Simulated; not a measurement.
Computed with DFT PBE, scalar-relativistic, plane waves, PAW. All cells share a 420 eV cutoff and Γ-centred k meshes spaced at most about 0.3 Å⁻¹ (about 0.25 or finer for metals, 2π included). No spin polarisation.

These are static total energies at zero pressure.

Compare these two cells of Mg4S, each relaxed at this level.

A.

```
Mg S
1.0
     1.74800    1.00921   10.68633
    -1.74800    1.00921   10.68633
     0.00000   -2.01842   10.68633
Mg S
4 1
Direct
  0.61804 0.61804 0.61804
  0.20648 0.20648 0.20648
  0.79352 0.79352 0.79352
  0.38196 0.38196 0.38196
  0.00000 0.00000 0.00000
```

B.

```
Mg S
1.0
     3.50018    0.00000    0.00000
    -1.75009    3.03125    0.00000
     0.00000    0.00000   10.60363
Mg S
4 1
Direct
  0.33333 0.66667 0.14729
  0.66667 0.33333 0.85271
  0.66667 0.33333 0.38348
  0.33333 0.66667 0.61652
  0.00000 0.00000 0.00000
```

**Question.** Which form is favoured at zero pressure, and by what margin per atom?

**Answer.** They are level within the accuracy (3 meV/atom apart, with B the lower in these runs). A has space group R-3m (No. 166), 22.6 Å³/atom and no gap on its mesh; B has space group P-3m1 (No. 164), 22.5 Å³/atom and no gap. Counting Mg atoms around S (those within 1.25 times the shortest such distance or 1.15 times the sum of covalent radii), A and B both have S 6. Both come from invented guesses. The lowest form computed isn't among them: it has space group P-3m1 (No. 164), 22.5 Å³/atom and lies 38 meV/atom below the best shown.

For metals, differences of a few meV/atom aren't resolved. Cells relaxed within their symmetry can be saddle points. Some candidate types were left out of the draw beforehand, so a known form may be missing.

Both cells are stacks of close-packed layers in which each sulfur sheet sits octahedrally between magnesium sheets, as in rocksalt MgS, with metal-like magnesium in between. They differ in the stacking: A is cubic throughout, while the inner magnesium layers of B follow the hexagonal sequence of elemental magnesium. The nearest-neighbour shells are thus almost the same, which explains the near-degeneracy; the calculation supports no stacking preference.

Sulfur needs only two electrons to fill its 3p shell, so most of the magnesium valence electrons remain in delocalised s-p states, consistent with the absence of a gap. The shared in-plane lattice is a compromise, stretched relative to magnesium metal and compressed relative to MgS. This mismatch probably costs both cells elastic energy. The lower-lying form has practically the same volume, so denser packing doesn't account for its advantage. Since MgS is the familiar compound of this system, Mg4S would be expected to separate into MgS and magnesium, a reaction that a comparison at fixed composition can't test.
